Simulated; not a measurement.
**Cu started on a Be site next to Cu started on a Be site in zincblende BeTe, 64 atoms, charge 0**

Theory: DFT, PBEsol, PAW, plane waves.

Command:

```sh
dft run in.yaml --threads 8 --pin off --max-ram 118750MiB --runs-dir r --events-out ev --progress --plain --backend cuda --devices 0,
```

The input less its lattice and atoms:

```yaml
crystal:
  symmetry: { detect: false }
kpoints:
  mp_grid: { grid: [1, 1, 1], shift: [0.25, 0.25, 0.25] }
hamiltonian:
  xc: pbesol
scf:
  occupations: { method: fermi_dirac, width: 0.01 }
relax:
  f_tol: 0.03
  max_steps: 80
  escape_saddle: false
  adjacent_minimum: "off"
output:
  forces: true
  eigenvalues: true
  populations: true
```

Start:

```
Be Cu Te
1.0
    11.20944    0.00000    0.00000
     0.00000   11.20944    0.00000
     0.00000    0.00000   11.20944
Be Cu Te
30 2 32
Cartesian
  0.0193 11.1692 0.0101
  0.0216 11.1975 5.6045
  0.0235 5.6236 0.0014
  0.0182 5.6119 5.6489
  5.6064 0.0039 0.0147
  5.5826 0.0075 5.5844
  5.5968 5.6294 0.0196
  2.7617 2.7915 11.2049
  2.7804 8.3780 11.2039
  2.8139 8.4312 5.6157
  8.4183 2.7869 11.2071
  8.4665 2.8347 5.6325
  8.4088 8.4143 11.1937
  8.3945 8.3786 5.5725
  2.8340 0.0210 2.8124
  2.7884 0.0398 8.4268
  2.8198 5.6689 2.7836
  2.8121 5.6106 8.3986
  8.3989 0.0019 2.8230
  8.4237 0.0251 8.4305
  8.4023 5.6317 2.8393
  8.4280 5.6222 8.4462
  0.0220 2.7827 2.8206
  11.2006 2.7985 8.3837
  0.0179 8.4527 2.8075
  11.1922 8.4295 8.4121
  5.6037 2.8009 2.7845
  5.6134 2.7952 8.4590
  5.6164 8.4049 2.8168
  5.6039 8.4053 8.3785
  5.6197 5.6032 5.6174
  2.7922 2.8006 5.5954
  1.3678 1.3878 1.3785
  1.4114 1.4202 6.9890
  1.4385 7.0128 1.4045
  1.4031 6.9933 6.9949
  7.0049 1.3933 1.4246
  7.0165 1.4266 7.0090
  7.0220 7.0198 1.4093
  7.0322 6.9892 7.0238
  4.1948 4.2084 1.4318
  4.1839 4.1974 7.0171
  4.2181 9.8028 1.4022
  4.2459 9.8045 6.9587
  9.8055 4.1827 1.4037
  9.8247 4.2043 6.9781
  9.8381 9.7928 1.3944
  9.8082 9.8147 7.0158
  4.1832 1.4081 4.1778
  4.2050 1.3421 9.8000
  4.2015 7.0292 4.1961
  4.2139 6.9987 9.7858
  9.7991 1.3907 4.1924
  9.8263 1.3654 9.8431
  9.8201 7.0227 4.1841
  9.7696 7.0016 9.8013
  1.4035 4.2077 4.2136
  1.4262 4.2172 9.8052
  1.3936 9.8074 4.1843
  1.4108 9.8287 9.7877
  7.0143 4.1805 4.2355
  7.0184 4.1373 9.8030
  7.0415 9.8296 4.1667
  6.9612 9.7992 9.8206
```

Steps:

```json
{"step": "start", "energy less the first (eV)": "0.000", "largest force component (eV/Å)": "0.938"}
{"step": "1", "energy less the first (eV)": "-0.399", "largest force component (eV/Å)": "0.569"}
{"step": "2", "energy less the first (eV)": "-0.458", "largest force component (eV/Å)": "0.894"}
{"step": "3", "energy less the first (eV)": "-0.638", "largest force component (eV/Å)": "0.170"}
{"step": "4", "energy less the first (eV)": "-0.656", "largest force component (eV/Å)": "0.026"}
```

A structure on the way, about -0.46 eV from the start:

```
Be Cu Te
1.0
    11.20944    0.00000    0.00000
     0.00000   11.20944    0.00000
     0.00000    0.00000   11.20944
Be Cu Te
30 2 32
Direct
  0.00149 0.00083 0.99981
  0.00200 0.00025 0.49751
  0.99988 0.50210 0.00028
  0.99840 0.50222 0.49885
  0.50159 0.99867 0.99985
  0.50226 0.99862 0.49765
  0.49933 0.50017 0.00129
  0.25066 0.25104 0.99954
  0.25084 0.75089 0.99906
  0.24809 0.75333 0.49779
  0.75066 0.25096 0.99971
  0.75460 0.24690 0.49754
  0.75064 0.75054 0.00018
  0.74865 0.74862 0.50142
  0.25143 0.99838 0.24753
  0.25294 0.00323 0.74753
  0.24759 0.50230 0.24882
  0.25208 0.50743 0.75353
  0.75095 0.99963 0.24960
  0.75213 0.00034 0.74860
  0.74925 0.49927 0.25126
  0.75209 0.50295 0.75169
  0.00092 0.25043 0.24875
  0.00207 0.25424 0.74733
  0.99946 0.74981 0.25012
  0.00076 0.75130 0.74912
  0.50159 0.24670 0.24656
  0.50680 0.25176 0.75336
  0.50026 0.74803 0.25269
  0.50153 0.75254 0.75012
  0.50607 0.50373 0.49426
  0.25385 0.25087 0.49804
  0.12592 0.12539 0.12462
  0.11825 0.11968 0.62916
  0.12388 0.62634 0.12434
  0.12484 0.62606 0.62492
  0.62652 0.12278 0.12364
  0.62618 0.12489 0.62444
  0.62455 0.62417 0.12646
  0.62755 0.62722 0.63077
  0.37464 0.37484 0.12712
  0.36094 0.36371 0.64331
  0.37567 0.87269 0.12474
  0.37615 0.87519 0.62395
  0.87392 0.37468 0.12495
  0.87452 0.37619 0.62454
  0.87555 0.87490 0.12499
  0.87554 0.87540 0.62401
  0.37774 0.11733 0.37062
  0.37649 0.12414 0.87655
  0.36953 0.62529 0.37569
  0.37718 0.62766 0.87733
  0.87733 0.12334 0.37376
  0.87609 0.12582 0.87551
  0.87302 0.62596 0.37562
  0.87620 0.62657 0.87648
  0.11732 0.37798 0.37266
  0.12470 0.37640 0.87702
  0.12440 0.87579 0.37360
  0.12602 0.87640 0.87454
  0.62658 0.36724 0.37397
  0.62755 0.37643 0.87718
  0.62704 0.87327 0.37539
  0.62608 0.87590 0.87590
```

End:

```
Be Cu Te
1.0
    11.20944    0.00000    0.00000
     0.00000   11.20944    0.00000
     0.00000    0.00000   11.20944
Be Cu Te
30 2 32
Direct
  0.00143 0.00115 0.00006
  0.00006 0.99960 0.50023
  0.00037 0.50111 0.99945
  0.99865 0.50161 0.49833
  0.50148 0.99993 0.99944
  0.50195 0.99840 0.49826
  0.49980 0.49950 0.00077
  0.25121 0.25077 0.00024
  0.25132 0.75001 0.99957
  0.24787 0.75270 0.49873
  0.75024 0.25098 0.99958
  0.75303 0.24745 0.49871
  0.75019 0.74988 0.00065
  0.75006 0.74974 0.50285
  0.25133 0.99910 0.24851
  0.25227 0.00047 0.74912
  0.24737 0.50095 0.24852
  0.25222 0.50364 0.75050
  0.75065 0.99936 0.25058
  0.75079 0.00034 0.74951
  0.74991 0.49891 0.25084
  0.75161 0.50152 0.75107
  0.99956 0.25103 0.24867
  0.00068 0.25205 0.74919
  0.99961 0.75020 0.25055
  0.00072 0.75049 0.74953
  0.50121 0.24711 0.24828
  0.50384 0.25194 0.75050
  0.49931 0.74951 0.25099
  0.50166 0.75133 0.75103
  0.50321 0.50266 0.49739
  0.25142 0.25087 0.49936
  0.12610 0.12579 0.12528
  0.12194 0.12176 0.62887
  0.12353 0.62629 0.12383
  0.12501 0.62537 0.62465
  0.62661 0.12314 0.12386
  0.62567 0.12470 0.62472
  0.62445 0.62418 0.12675
  0.62900 0.62873 0.63218
  0.37516 0.37499 0.12670
  0.37329 0.37311 0.63391
  0.37522 0.87407 0.12395
  0.37601 0.87474 0.62465
  0.87448 0.37477 0.12394
  0.87494 0.37568 0.62467
  0.87559 0.87526 0.12507
  0.87592 0.87557 0.62571
  0.37871 0.11815 0.37169
  0.37572 0.12552 0.87535
  0.36631 0.62707 0.37273
  0.37631 0.62651 0.87676
  0.87740 0.12377 0.37478
  0.87571 0.12550 0.87541
  0.87295 0.62626 0.37570
  0.87640 0.62576 0.87633
  0.11852 0.37838 0.37192
  0.12598 0.37535 0.87540
  0.12414 0.87697 0.37469
  0.12582 0.87546 0.87541
  0.62744 0.36588 0.37255
  0.62683 0.37601 0.87671
  0.62661 0.87268 0.37572
  0.62599 0.87600 0.87627
```

The run converged.

Time: 12 s of wall time on one NVIDIA GB300 with 8 processor threads, on a host shared with other runs; peak host memory 2.1 GiB.

Task: How much energy did the relaxation gain, and which atom moved most?

Result: 0.66 eV in 4 steps, from a start with small random displacements; atom 49 (Te) moved 0.10 Å, the median atom 0.05 Å (drift of the whole cell removed).

The run had no spin, and a state with a moment may lie lower. The one k point has no symmetry partners, which can distort the end along one axis.
